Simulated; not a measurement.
Stability checks on a candidate for Nb2MoS6

The structure comes from a generated guess, relaxed at this level; another structure or a mixture of phases may lie lower.

All numbers below come from DFT PBE, scalar-relativistic, plane waves, PAW. Plane waves to 420 eV, an 8×8×6 mesh through Γ for the 9-atom cell and 0.10 eV Gaussian smearing; no spin polarisation.

```
CELL_PARAMETERS angstrom
2.92006 -5.02886 0.00000
2.92006 5.02886 0.00000
-2.10857 0.00000 6.76678
ATOMIC_POSITIONS crystal
Nb 0.69752 0.36412 0.00277
Nb 0.36412 0.69752 0.00277
Mo 0.94488 0.94488 0.99235
S 0.92608 0.59098 0.76402
S 0.59098 0.92608 0.76402
S 0.24972 0.24972 0.79837
S 0.39879 0.08000 0.21640
S 0.08000 0.39879 0.21640
S 0.74794 0.74794 0.24268
```

The zero of energy is the elements' standard structures at the same level; no fitted shifts are applied.

Question: These tests were run: energy against the elements; phonons on a 2×2×1 q mesh. What do they show?

Answer:

| test | result |
| --- | --- |
| energy against the elements | −0.90 eV/atom |
| phonons on a 2×2×1 q mesh | no imaginary mode on the mesh, but the interpolation dips to 9i cm⁻¹ between its points |

It fails none of these tests. Whether a mixture of other phases lies lower isn't tested here.

Weakly bound directions are ill-defined at this level, which has no dispersion term. The reference form of S is held partly by dispersion forces, which this level lacks. The run for the phonons used an 8×8×6 k mesh and Fermi–Dirac smearing of 0.15 eV.

Wall time of the runs, where recorded: PBE single point (3 runs, 9 atoms), 8 to 37 s each; PBE cell relaxation (9 atoms), 2.7 min; PBE phonon run, 59 min. They ran on 4 threads of Intel Xeon at 2.7 GHz. Launch command: `dft run input.yaml --threads 4 --pin off --max-ram 8192MiB --backend cpu --events-out ev --progress --plain --runs-dir out`. The times give a sense of scale, and aren't a controlled comparison. The hosts were shared, and the program was a development build.
